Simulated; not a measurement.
A trial structure of Zr3Si2 was built thus: random cell by space group and Wyckoff sites (P4/mmm, No. 123). The dimensions are guesses.

```
CELL_PARAMETERS angstrom
3.84830 0.00000 0.00000
0.00000 3.84830 0.00000
0.00000 0.00000 6.00566
ATOMIC_POSITIONS crystal
Zr 0.50000 0.50000 0.50000
Zr 0.00000 0.00000 0.30821
Zr 0.00000 0.00000 0.69179
Si 0.50000 0.50000 0.00000
Si 0.00000 0.00000 0.00000
```

All numbers below come from an electronic-structure code, DFT PBE, scalar-relativistic, plane waves, PAW. Cutoff 420 eV, Gaussian smearing, Γ-centred meshes. Cell and atoms relax first on a coarse mesh and then on a finer one. In between, the cell is made exact in the group found at 0.06 Å. In metals the finer mesh still leaves noise of several meV/atom or more. The steps can't lower the symmetry of their start. No spin polarisation in the relaxation; trial moments died out in a coarse test.

A guess keeps its type if space group and coordination stay and the shape of the cell changes little (axis ratios within about 15 %, angles within 6°); the volume may change.

**Question.** Does it keep its structure type, or change into something else?

**Answer.** It doesn't keep its type. The symmetry stays P4/mmm (No. 123). The volume per atom grows by 21.4 %, from 17.8 to 21.6 Å³. The shortest distance goes from 1.85 Å (Zr–Si) to 2.38 Å (Si–Si). The ratio c/a of the conventional cell changes by a factor of 1.82. Counting neighbours within 15 % of an atom's shortest distance, the start has Si 2/6, Zr 1/10 and the end Si 4/6, Zr 1/12. In detail, at the end Zr on a site of symmetry 4/mmm has 12 Zr at 3.18–3.36 Å; Zr on a site of symmetry 4mm has 1 Si at 2.66 Å and 8 Zr at 3.18–3.36 Å; Si on its first site has 4 Si at 2.38 Å; 1 more site not described.

```cif
data_structure
_symmetry_space_group_name_H-M 'P4/mmm'
_symmetry_Int_Tables_number 123
_cell_length_a 3.3638
_cell_length_b 3.3638
_cell_length_c 9.5429
_cell_angle_alpha 90.000
_cell_angle_beta 90.000
_cell_angle_gamma 90.000
_cell_volume 107.98
loop_
_atom_site_label
_atom_site_type_symbol
_atom_site_symmetry_multiplicity
_atom_site_Wyckoff_symbol
_atom_site_fract_x
_atom_site_fract_y
_atom_site_fract_z
_atom_site_occupancy
Zr1 Zr 1 d 0.50000 0.50000 0.50000 1
Zr2 Zr 2 g 0.00000 0.00000 0.27825 1
Si1 Si 1 c 0.50000 0.50000 0.00000 1
Si2 Si 1 a 0.00000 0.00000 0.00000 1
```

The last run used a 12×12×4 mesh (in the run's order of axes) for its 5-atom cell and Gaussian smearing of 0.10 eV. A structure relaxed within its symmetry needn't be a true minimum. Another cell of Zr3Si2 relaxed alike, in P-3m1, lies 0.69 eV/atom lower, so this cell isn't the stable form at this level.

In counts of neighbours, a slash parts the counts of unlike sites.

Wall-clock times with 5 atoms in the input, where recorded: PBE single point (2 runs), 8.6 to 35 s each; PBE cell relaxation (4 runs), 36 s to 4 min each. They ran on one thread of Intel Xeon at 2.5 GHz (Skylake/Cascade Lake). Launch command: `dft run input.yaml --threads 1 --pin off --max-ram 2560MiB --backend cpu --events-out ev --progress --plain --runs-dir out`. This isn't a like-for-like benchmark. The hosts were shared with other jobs. The program was a development build.
